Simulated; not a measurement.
Runs of the program on NbW. Symmetry: P-6m2, No. 187, hexagonal system. Conventional cell: a = 2.801 Å, b = 2.801 Å, c = 3.993 Å, α = 90.00°, β = 90.00°, γ = 120.00°. Nb (site symmetry -6m2) has 6 W at 2.57 Å and 6 Nb at 2.80 Å as nearest neighbours. W (site symmetry -6m2) has 6 Nb at 2.57 Å and 6 W at 2.80 Å as nearest neighbours. The cell was built by a generator and needn't be a form met in nature.

| task | level | spin | cell | k mesh | cutoff (eV) | points for each segment of the path | gap on the mesh (eV) | pressure (GPa) | relaxed volume (Å³/atom) |
| --- | --- | --- | --- | --- | --- | --- | --- | --- | --- |
| single point | r2SCANh | off | as given | 6 × 6 × 4 | 500 | - | none | 83.5 | - |
| band structure | HSE06 | off | as given | 6 × 6 × 4 | 420 | 4 | none | 82.6 | - |
| relaxation of cell and atoms | B3LYP | off | relaxed | 6 × 6 × 4 | 420 | - | none | 0.0 | 17.78 |
| relaxation of cell and atoms | HSEsol | off | relaxed | 6 × 6 × 4 | 420 | - | none | 0.0 | 16.93 |
| single point | r2SCAN50 | off | as given | 6 × 6 × 4 | 500 | - | none | 79.4 | - |
| single point | HSE06 | SOC, no magnetisation | as given | 5 × 5 × 3 | 420 | - | none | 80.8 | - |
| relaxation of cell and atoms | HSE06 | off | relaxed | 6 × 6 × 4 | 420 | - | none | 0.0 | (a) |
| single point | HF | off | as given | 6 × 6 × 4 | 420 | - | none | 105.0 | - |

Alike in all rows: potentials or basis built-in PAW; smearing fermi-dirac 0.05 eV; the mesh is coarse, so values aren't converged.

**Question.** Fill in the values left out.

**Answer.** (a) 17.30.

Caveats: all runs use coarse meshes; the PAW data sets come from PBE, with cores solved anew for the run's functional, which leaves a small shift of forces and pressure; the thresholds are loose for stress (some runs); the pressure on the cell as given is tens of GPa (some runs); the volume moved by over 15 % (some runs); the plane-wave basis is chosen anew once the cell has moved, so the energies of steps on either side of that aren't comparable (some runs); spin-orbit coupling is left out, which moves the levels of the heavy elements (some runs); the cell as given lies far from equilibrium (some runs).

A k mesh can miss the band edges, and rows without SOC leave out spin-orbit coupling on Nb, W.

A gap of «none» marks a metal or a gap under the smearing width.

Timing: 8 timed runs behind this (inputs of 2 atoms) took 35 s to 6 min of wall time each (median 74 s), on one NVIDIA H100 GPU, with 2 threads of AMD EPYC 7R13 (Zen 3). Of these: r2SCAN50 single point, 35 s; r2SCANh single point, 35 s; HF single point, 50 s; HSEsol cell relaxation, 97 s; HSE06 cell relaxation, 3.5 min; B3LYP cell relaxation, 6 min. Each time covers all that its run computed. The hosts were shared with other jobs. The program was a development build.
